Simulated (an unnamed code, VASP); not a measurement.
**AlGaAs2 in VASP and in the unnamed code**

The input INCAR:

```
SYSTEM = AlGaAs2
ALGO     = Normal         ! electronic algorithm
EDIFF    = 1E-7           ! SCF threshold, eV
ENCUT    = 520            ! plane-wave cutoff, eV
GGA      = PE             ! functional
ISIF     = 2              ! what is computed and relaxed
ISMEAR   = 0              ! smearing method
LASPH    = .TRUE.         ! aspherical terms in the spheres
LCHARG   = .FALSE.        ! write CHGCAR
LREAL    = .FALSE.        ! projectors in reciprocal space
LWAVE    = .FALSE.        ! write WAVECAR
NBANDS   = 21             ! bands
NELM     = 100            ! most SCF steps
PREC     = Accurate       ! precision mode
SIGMA    = 0.1            ! smearing width, eV
```

File KPOINTS:

```
k-points
0
G
  4 4 4
  0 0 0
```

The input POSCAR:

```
AlGaAs2
1.0
    4.0583972000      0.0000000000      0.0000000000
    0.0000000000      4.0583972000      0.0000000000
    0.0000000000      0.0000000000      5.7334923000
Al Ga As
1 1 2
Direct
    0.5000000000      0.5000000000      0.5000000000
    0.0000000000      0.0000000000      0.0000000000
    0.5000000000      0.0000000000      0.2517070000
    0.0000000000      0.5000000000      0.7482930000
```

Input for the unnamed code:

```yaml
crystal:
  lattice:
    - [4.0583972, 0.0, 0.0]
    - [0.0, 4.0583972, 0.0]
    - [0.0, 0.0, 5.7334923]
  atoms:
    - { symbol: Al, position: [0.5, 0.5, 0.5] }
    - { symbol: Ga, position: [0.0, 0.0, 0.0] }
    - { symbol: As, position: [0.5, 0.0, 0.251707] }
    - { symbol: As, position: [0.0, 0.5, 0.748293] }
basis:
  ecutwfc: 420
kpoints:
  mp_grid: { grid: [4, 4, 4] }
hamiltonian:
  xc: pbe
scf:
  occupations: { method: gaussian, width: 0.1 }
  lower_state_search: "off"
output:
  forces: true
  stress: true
  eigenvalues: true
```

Alike in both runs: task single point; functional PBE; k mesh 4 × 4 × 4; occupations gaussian, width 0.1 eV; no spin polarisation.

|  | VASP | unnamed code |
| --- | --- | --- |
| version | VASP 6.6.1 | unnamed code |
| potentials or method | VASP PAW PBE potentials, release 64 (Al, Ga_d, As) | scalar-relativistic, plane waves, PAW |
| plane-wave cutoff (eV) | 520 | 420 |
| valence electrons in the cell | 26 | 46 |

```csv
,VASP,unnamed code,unnamed code less VASP
gap on the k mesh at the Fermi level (eV),0.86,0.86,-0.002
least direct gap on the mesh (eV),0.86,0.86,-0.002
pressure (GPa),0.2,0.1,-0.16
largest component of the traceless stress (GPa),0.61,0.60,-0.003
rms of the force components (eV/Å),0.004,0.002,-0.0013
```

Atom by atom the forces differ by 0.001 eV/Å (rms over components). With one functional, cell and mesh, what is left measures potentials, basis and numerics. The two sets of potentials don't hold the same shells in valence.

A k mesh can miss the band edges.

Time and hardware:

- unnamed code: 4.6 s of wall time on 1 thread of an Intel Xeon Platinum 8259CL (Skylake/Cascade Lake), started by `dft run input.yaml --threads 1 --pin off --max-ram 3072MiB --backend cpu --events-out ev --progress --plain --runs-dir out`.

Each run was timed once on a shared host, so it is rough. A run may also have computed things that aren't shown. The unnamed code was a development build. These times show the scale of the cost.
